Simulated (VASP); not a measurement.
AlCl:

```xyz
2
Lattice="0.0000 2.8486 2.8486 2.8486 0.0000 2.8486 2.8486 2.8486 0.0000" Properties=species:S:1:pos:R:3 pbc="T T T"
Al    2.8486    2.8486    2.8486
Cl    0.0000    0.0000    0.0000
```

The cell was built by a generator and needn't be a form met in nature.

- Program: VASP 6.6.1
- Task: relaxation of cell and atoms
- Functional: RPBE
- Potentials or basis: VASP PAW PBE potentials, release 64 (Al, Cl)
- Cutoff: 600 eV
- k mesh: 8 × 8 × 8
- Occupations: fermi-dirac, width 0.05 eV
- Spin: no spin polarisation

At the start: pressure 7.2 GPa; volume 23.12 Å³/atom.

Question: Where does the relaxation end?

Answer: Over 6 steps the energy falls by 132.2 meV/atom and the volume is 30.27 Å³/atom (+30.9 %); space group Fm-3m (No. 225, to 0.05 Å).

The path:
```csv
step,energy change (eV),largest force (eV/Å),pressure (GPa),volume (Å³)
1,0.0000,0.0000,7.25,46.23
2,-0.2145,0.0000,2.57,53.59
3,-0.2628,0.0000,0.39,59.16
4,-0.2643,0.0000,0.04,60.33
5,-0.2643,0.0000,-0.06,60.64
6,-0.2643,0.0000,-0.02,60.53
```

Final structure:
```xyz
2
Lattice="0.0000 3.1164 3.1164 3.1164 0.0000 3.1164 3.1164 3.1164 0.0000" Properties=species:S:1:pos:R:3 pbc="T T T"
Al    3.1164    3.1164    3.1164
Cl    3.1164    3.1164    0.0000
```

Caveat: the volume moved by over 15 % at a fixed basis, so the end points are rough; the PAW data sets were made with another functional, which shifts forces and pressure a little.

The RPBE cell relaxation behind this (2 atoms in its input) needed 18 s (wall time) on one MPI rank of Intel Xeon 6975P-C (Granite Rapids). The command was `mpirun -np 1 vasp_std > vasp.out`. The host was shared with other jobs, which can slow a run.
